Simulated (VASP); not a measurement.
Here is a VASP 6.6.1 calculation.

INCAR

```
  ALGO = Fast
  DIPOL = 0.5 0.5 0.594
  EDIFF = 1E-6
  ENCUT = 520
  GGA = PE
  IDIPOL = 3
  ISIF = 2
  ISMEAR = 0
  IVDW = 12
  LASPH = T
  LCHARG = F
  LDIPOL = T
  LREAL = F
  LWAVE = F
  NBANDS = 46
  NELM = 100
  PREC = Accurate
  SIGMA = 0.04
```

KPOINTS

```
k-points
0
Gamma
  6 6 1
```

POSCAR

```
ZrS2
1.0
    0.0000000287      6.3192971877      0.0000000000
   -5.4726719130     -3.1596485690      0.0000000000
    0.0000000000      0.0000000000     31.9135491915
S Zr
6 3
Direct
    0.9047618333      0.5238094667      0.5458698504
    0.5714285000      0.8571428000      0.5460373750
    0.2380951667      0.1904761333      0.5489176335
    0.5713104423      0.1902356982      0.6402998607
    0.2383356018      0.5239318441      0.6402998607
    0.9046394559      0.8572608577      0.6402998607
    0.5712801497      0.5231201627      0.5954194897
    0.2375542130      0.8572911503      0.5954194897
    0.9054511373      0.1910170870      0.5954194897
```

Potentials or basis: VASP PAW PBE potentials, release 64 (S, Zr_sv).

The run is started by

```sh
$ cat potpaw_PBE.64/S/POTCAR potpaw_PBE.64/Zr_sv/POTCAR > POTCAR
$ mpirun -np 1 vasp_std > vasp.out
```

(1) What does it give for the largest force?

(2) What does it give for the band gap on the k mesh?

(3) What does it give for the dispersion energy per atom?

## Answers

(1) 1.039 eV/Å.

(2) 0.98 eV.

(3) -0.244 eV.

The PBE+D3(BJ) single point behind this (9 atoms in its input) needed 35 min (wall time) on one MPI rank of Intel Xeon Platinum 8259CL (Skylake/Cascade Lake). The host was shared with other jobs.
